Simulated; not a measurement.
Two states of NiO

```
Ni O
1.0
     4.22146    2.11073    2.11073
     2.11073    4.22146    2.11073
     2.11073    2.11073    4.22146
Ni O
2 2
Direct
  0.00000 0.00000 0.00000
  0.50000 0.50000 0.50000
  0.25000 0.25000 0.25000
  0.75000 0.75000 0.75000
```

The numbers come from plane-wave PAW DFT: PBEsol, with U_eff = 4.59 eV on Ni d (all-electron-ortho-atomic projectors), 420 eV, 7×7×7 Γ-centred k points, fermi-dirac occupations (width 0.1 eV). Nothing was relaxed.

State A: Ni1 up, Ni2 up (collinear spin). State B: Ni1 up, Ni2 down (collinear spin).

Compare the two self-consistent states.

State B is lower by 65.2 meV an atom at zero smearing.

```json
{"state": "A", "free energy (meV/atom)": "65.1", "largest moment in a small sphere (μB)": "1.68", "net moment (μB/cell)": "4.00", "gap on mesh (eV)": "1.36", "pressure (GPa)": "-4.5", "largest force (eV/Å)": "0.00"}
{"state": "B", "free energy (meV/atom)": "0.0", "largest moment in a small sphere (μB)": "1.61", "net moment (μB/cell)": "0.00", "gap on mesh (eV)": "2.77", "pressure (GPa)": "-7.6", "largest force (eV/Å)": "0.00"}
```

Origin: a known structure type with other elements, at an estimated volume, so it need not be a known compound. Caveats: gaps of Fe, Co and Ni magnets come out low on these datasets; an odd or shifted mesh can miss the band edges, so this level's true gap may be smaller.

Run times: of two timed runs behind this (inputs of 4 atoms), the shorter needed 48 s of wall time and the longer 62 s, on one thread (processor not recorded). The program was a development build.
